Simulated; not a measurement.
**YN (antiNiAs): equation of state and elastic constants**

An exercise on one series of results from a longer session: the logs are not shown, and one member is left open.

Computed with an electronic-structure code (DFT PBEsol, scalar-relativistic, plane waves, PAW, unless a step's input says otherwise).

## The starting structure

It takes space group P6_3/mmc (No. 194, hexagonal). Conventional cell: a = 3.353 Å, b = 3.353 Å, c = 5.827 Å, α = 90.00°, β = 90.00°, γ = 120.00°. Y (site symmetry -6m2) is surrounded by 6 N at 2.42 Å. N (site symmetry -3m) is surrounded by 6 Y at 2.42 Å.

Coordinates:

```cif
data_structure
_symmetry_space_group_name_H-M 'P 1'
_symmetry_Int_Tables_number 1
_cell_length_a 3.3529
_cell_length_b 3.3529
_cell_length_c 5.8266
_cell_angle_alpha 90.000
_cell_angle_beta 90.000
_cell_angle_gamma 120.000
_cell_volume 56.73
loop_
_atom_site_label
_atom_site_type_symbol
_atom_site_fract_x
_atom_site_fract_y
_atom_site_fract_z
_atom_site_occupancy
Y1 Y 0.33333 0.66667 0.25000 1
Y2 Y 0.66667 0.33333 0.75000 1
N1 N 0.00000 0.00000 0.00000 1
N2 N 0.00000 0.00000 0.50000 1
```

This cell comes from an earlier session at PBEsol: 14.182 Å³/atom at 0.07 GPa, on a 10×10×6 mesh.

Volume factors to run: 0.980, 1.020, 0.960, 1.040.

Set-up of the first run:

Contents of input.yaml:

```yaml
crystal:
  lattice:
    - [3.3304099735, 0.0, 0.0]
    - [-1.6652049867, 2.8842196421, 0.0]
    - [0.0, 0.0, 5.7875084109]
  atoms:
    - { symbol: "Y", position: [0.3333333333, 0.6666666667, 0.25] }
    - { symbol: "Y", position: [0.6666666667, 0.3333333333, 0.75] }
    - { symbol: "N", position: [0.0, 0.0, 0.0] }
    - { symbol: "N", position: [0.0, 0.0, 0.5] }
basis:
  ecutwfc: 420
  ecutrho_ratio: 4
kpoints:
  mp_grid: { grid: [10, 10, 6] }
hamiltonian:
  xc: pbesol
scf:
  occupations: { method: gaussian, width: 0.05 }
output:
  forces: true
  stress: true
  eigenvalues: true
relax:
  f_tol: 0.01
  max_steps: 40
  cell: { stress_tol: 0.1, fix: [volume] }
```

Steps of the session up to this table: At 0.980 of the relaxed volume; At 1.020 of the relaxed volume; Scaling the volume by 0.960; Volume × 1.040.

One of the session's tables, all rows but one given; the rest of the session is left out.

It belongs to the step «Energy and pressure against volume». 

```
volume (Å³/atom)  energy (meV/atom)  pressure (GPa)
          13.615              12.62            7.31
          13.898               3.09            3.50
          14.182               0.00            0.07
          14.465                  ?               ?
          14.749              10.53           -5.83
```

Q: Estimate the row for volume (Å³/atom) = 14.465 from the others.

Worked estimate for «energy (meV/atom)». A straight line through the neighbours (14.182, 0.00) and (14.749, 10.53) gives 0.00 + (10.53 − 0.00) × (14.465 − 14.182) / (14.749 − 14.182) = 5.26; a parabola fitted to 3 rows on both sides gives 2.47.

As computed: energy (meV/atom): 2.64; pressure (GPa): -3.03. In «energy (meV/atom)» the line misses by +2.62 and the parabola by -0.17.

Wall times with 4 atoms in the input, where recorded: PBEsol single point, 3.1 s; PBEsol fixed-volume relaxation (4 runs), 4.3 to 4.6 s each; PBEsol elastic-constant run, 34 s. They ran on 4 threads (processor not recorded). The times give a sense of scale, and aren't a controlled comparison. The program was a development build.
